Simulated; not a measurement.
input.yaml

```yaml
crystal:
  lattice:
    - [1.8037670933, 0.0, 0.0]
    - [-0.9018835467, 1.5621081254, 0.0]
    - [0.0, 0.0, 19.0444308551]
  atoms:
    - { symbol: C, position: [0.0, 1.0, 1.0] }
    - { symbol: C, position: [0.0, 1.0, 0.5] }
    - { symbol: C, position: [0.3333333333, 0.6666666667, 0.25] }
    - { symbol: C, position: [0.6666666667, 0.3333333333, 0.75] }
hamiltonian:
  xc: blyp
  pseudopotentials:
    kind: paw
    paw:
      C: "pseudopotentials/C.paw"
basis:
  ecutwfc: 420
  fft_grid_basis: typed
kpoints:
  mp_grid: { grid: [26, 26, 3], shift: [0, 0, 0] }
magnetization:
  spin_polarized: false
scf:
  occupations: { method: fermi_dirac, width: 0.1 }
```

and its output:

```
Engine: dft, aarch64-unknown-linux-gnu
Pseudopotentials: kind: paw
Pseudopotential: C, paw, valence charge 4, recommended cutoff 420 eV (normal) 
Functional definition: BLYP
  parameter beta = 0.0042
  parameter a = 0.04918
  parameter b = 0.132
  parameter c = 0.2533
  parameter d = 0.349
  exchange = b88_x(beta = beta)
  correlation = lyp_c(a = a, b = b, c = c, d = d)
Crystal: 4 atoms, lattice volume = 53.661 Å³
Basis set: ecut = 420 eV, 945 PW (Γ), exchange–correlation on 30×30×256 points (8 copies of the dense FFT grid, shifted against one another)
Bands: 12, of which v1, the nominal top of the filled ones, is band 8 counted from 1 (7 counted from 0)
Symmetry: 24 space group operations
Space group: P63/mmc (ITA 194), of the structure as read, at distance tolerance 3.8e-5 Å
k-points: 140 of 2028
Non-local potential: C, projectors of the file, l = 0: 2, l = 1: 2, l = 2: 1
PAW form: soft (Blöchl's): semilocal exchange-correlation on the pseudo side does not see the compensation charge
PAW frozen core: C, regenerated for the run's functional, and the local potential with it (the file was generated under x = pbe(κ = 0.804, μ = 0.2195149727645171), c = pbe(β = 0.06672455060314922))
PAW one-centre angular grid: C, 110 points (default); XC on 64 Gauss nodes
Initial density: superposition of atomic densities (neutral atoms: chi_scale 0, normalization atom), corrected by the library's trained network
Initial wavefunctions: pseudopotential atomic-orbital guess
Functional: x = b88, c = lyp
SCF iter   1: F=—  HF=-990.610394 eV  |F-HF|=—  |Δ(HF+E_count)|=         —  Δρ=1.05e-2  dr2=3.82e-2  ethr=1.77e-3  ⟨swp⟩=4.8  Hψ=20716  notcnv=0
automatic band count: the SCF goes on with 16 bands, as 12 were too few: the levels above may hold too much charge
SCF iter   2: F=—  HF=-990.595365 eV  |F-HF|=—  |Δ(HF+E_count)|=   1.50e-2  Δρ=1.68e-3  dr2=5.20e-4  ethr=2.39e-4  ⟨swp⟩=2.5  Hψ=5023  notcnv=0  defer=228
SCF iter   3: F=—  HF=-990.596018 eV  |F-HF|=—  |Δ(HF+E_count)|=   6.53e-4  Δρ=2.99e-4  dr2=3.81e-5  ethr=3.25e-6  ⟨swp⟩=2.3  Hψ=3313  notcnv=0  defer=228
SCF iter   4: F=—  HF=-990.596202 eV  |F-HF|=—  |Δ(HF+E_count)|=   1.84e-4  Δρ=4.09e-5  dr2=1.69e-6  ethr=2.38e-7  ⟨swp⟩=2.5  Hψ=3343  notcnv=0  defer=228
iter 5 did not close the SCF: its close was put off for the readings that it lacked (scf_convergence_deferred on its scf_iter line)
SCF iter   5: F=-990.596203 eV  HF=-990.596203 eV  |F-HF|=2.50e-9  |Δ(HF+E_count)|=   3.35e-7  Δρ=5.61e-6  dr2=8.99e-9  ethr=1.05e-8  ⟨swp⟩=1.8  Hψ=2370  notcnv=0  defer=228
SCF iter   6: F=-990.596203 eV  HF=-990.596203 eV  |F-HF|=6.09e-11  |Δ(HF+E_count)|=   6.34e-9  Δρ=6.00e-7  dr2=4.47e-10  ethr=5.62e-11  ⟨swp⟩=1.0  Hψ=5964  notcnv=0
SCF 1 converged in 6 iterations: F = -990.596203 eV  dr2 = 4.47e-10
SCF converged after 6 iterations
Free energy (F): -990.596203 eV
Harris-Foulkes:  -990.596203 eV  (|F-HF|=6.09e-11)
Internal energy: -990.532669 eV  (E = F + TS)
E sigma→0 (E₀):  -990.564436 eV
Entropy (-TS):   -0.063533 eV (-15.883 meV/atom)
Fermi energy:    3.645143 eV
--- Per-component energies (eV) ---
  E_band       = -69.539072
  E_kinetic    = 329.628015
  E_local      = -917.342155  (includes V_loc(G=0)·N_el)
  E_nonlocal   = 113.808117
  E_hartree    = 324.507286
  E_xc         = -181.379936
  E_vxc        = -223.418324  (∫ρ·V_xc dr)
  E_paw        = -398.758827  (= ΣΔE_a)
  E_vpaw       = -21.229359  (= ΣTr[D̂ρ^β])
  E_aug_tail   = 0.000015  (compensation charges beyond the density's cutoff)
  E_ewald      = -261.001802
  E_core_change = 0.006618  (= ΣΔE_core)
  E_smearing   = -0.063533  (= −TS)
  E_closure    = 0.000000  (closes the sum)
  Σ components = -990.596203   (vs F -990.596203, Δ=0.00e0)
```

The run behind this (4 atoms in its input) took 2.8 s of wall time on 2 threads of Arm Neoverse V1. The host was shared, and the program was a development build.
